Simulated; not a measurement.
**O-17 nuclear quadrupole resonance in SiO2 under strain**

Cell: a refined structure from the COD, relaxed with PBE at fixed cell and then changed (z stretched by 1 %, ions relaxed).

```cif
data_structure
_symmetry_space_group_name_H-M 'P 1'
_symmetry_Int_Tables_number 1
_cell_length_a 4.9164
_cell_length_b 4.9164
_cell_length_c 5.4625
_cell_angle_alpha 90.000
_cell_angle_beta 90.000
_cell_angle_gamma 120.000
_cell_volume 114.34
loop_
_atom_site_label
_atom_site_type_symbol
_atom_site_fract_x
_atom_site_fract_y
_atom_site_fract_z
_atom_site_occupancy
Si1 Si 0.46764 0.00000 0.66667 1
Si2 Si 0.00000 0.46764 0.33333 1
Si3 Si 0.53236 0.53236 0.00000 1
O4 O 0.41073 0.27192 0.78196 1
O5 O 0.72808 0.13880 0.44863 1
O6 O 0.86120 0.58927 0.11529 1
O7 O 0.27192 0.41073 0.21804 1
O8 O 0.13880 0.72808 0.55137 1
O9 O 0.58927 0.86120 0.88471 1
```

Atoms are numbered from 1 in the order listed; like atoms form one site, named after its first atom.

Method: Kohn–Sham DFT, PBE, plane waves and PAW, scalar-relativistic, 420 eV cutoff, Γ-centred 7×7×6 k-points, Fermi–Dirac smearing 0.02 eV.

O-17: I = 5/2, Q = -25.58 mb (year-2017 value). Static lattice, zero field.

Q: Predict the zero-field O-17 lines of each site.

A: For I = 5/2 and η = 0 the lines are 3|C_Q|/20 and twice that; η pulls their ratio below 2.

```tsv
site	atoms	V_zz (10²¹ V/m²)	C_Q (MHz)	η	line frequencies (MHz)
O	4, 5, 6, 7, 8, 9	9.44	-5.84	0.24	0.927, 1.73
```

At O V_zz runs parallel to the line that joins its two neighbours (within 1°).

Timing: the run behind this (9 atoms in its input) took 14 s on 4 threads of Intel Xeon Platinum 8259CL (Skylake/Cascade Lake), with a peak memory of 0.55 GiB. The command was `dft run input.yaml --threads 4 --pin off --max-ram 8192MiB --backend cpu --events-out ev --progress --plain --runs-dir out`. The host was shared with other jobs. The program was a development build.
